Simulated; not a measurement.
## Te and Se on the sites of zinc blende: ordering energies of Be4TeSe3

All numbers below come from an electronic-structure code, DFT PBE, scalar-relativistic, plane waves, PAW. All cells share a 420 eV cutoff and Γ-centred k meshes spaced about 0.3 Å⁻¹ or finer (0.25 for metals, 2π included). No spin polarisation.

These are static total energies at zero pressure. Each row is a relaxed arrangement of Te and Se on shared sites of the zinc blende type. The column n gives the unlike atoms among the 12 nearest shared sites, averaged over those sites; energies count from the lowest row.

```csv
row,space group,source,atoms,n (of 12),V (Å³/atom),gap on mesh (eV),ΔE (meV/atom)
1,R3m (No. 160),invented,8,3.00,18.68,1.67,8.8
2,P-4m2 (No. 115),invented,8,4.00,18.65,2.16,?
3,P-43m (No. 215),invented,8,6.00,18.66,2.07,6.5
4,I-42m (No. 121),invented,8,6.00,18.62,2.34,0.0
```

The cell of row 2:

```cif
data_structure
_symmetry_space_group_name_H-M 'P-4m2'
_symmetry_Int_Tables_number 115
_cell_length_a 3.7544
_cell_length_b 3.7544
_cell_length_c 10.5823
_cell_angle_alpha 90.000
_cell_angle_beta 90.000
_cell_angle_gamma 90.000
_cell_volume 149.17
loop_
_atom_site_label
_atom_site_type_symbol
_atom_site_symmetry_multiplicity
_atom_site_Wyckoff_symbol
_atom_site_fract_x
_atom_site_fract_y
_atom_site_fract_z
_atom_site_occupancy
Be1 Be 2 g 0.50000 0.00000 0.38018 1
Be2 Be 2 g 0.00000 0.50000 0.14081 1
Te1 Te 1 a 0.00000 0.00000 0.00000 1
Se1 Se 2 f 0.50000 0.50000 0.26013 1
Se2 Se 1 d 0.00000 0.00000 0.50000 1
```

Q: Estimate the missing energy, and say where the row ranks.

A: 3.2 meV/atom, above row 4 and below row 3. The count n alone doesn't order these rows. Rows 3 and 4 share n and still differ by 6.5 meV/atom, so farther pairs, strain or a change of electronic state count too. Row 2: Be on its first site is surrounded by 4 Se at 2.27 Å; Be on its second site is surrounded by 2 Se at 2.26 Å and 2 Te at 2.40 Å; Te is surrounded by 4 Be at 2.40 Å; around Se on a site of symmetry 2mm lie 4 Be at 2.26–2.27 Å; 1 more site not described.

Spin–orbit coupling, which can matter for Te, is left out. Kohn–Sham gaps at this level usually fall short of measured ones. The missing spin–orbit coupling can work the other way here. Only small cells were tried; in real samples the shared sites are often disordered. Some structure types and database cells were kept out of the candidates from the start, so a known form may be missing.

Timing: 10 of the runs behind this (PBE cell relaxation; inputs of 8 to 16 atoms) needed 12 s to 7.2 min of wall time each (median 39 s), on one thread of Intel Xeon Platinum 8488C (Sapphire Rapids). Launch command: `dft run input.yaml --threads 1 --pin off --max-ram 2560MiB --backend cpu --events-out ev --progress --plain --runs-dir out`. The hosts were shared, so the times are rough. The program was a development build.
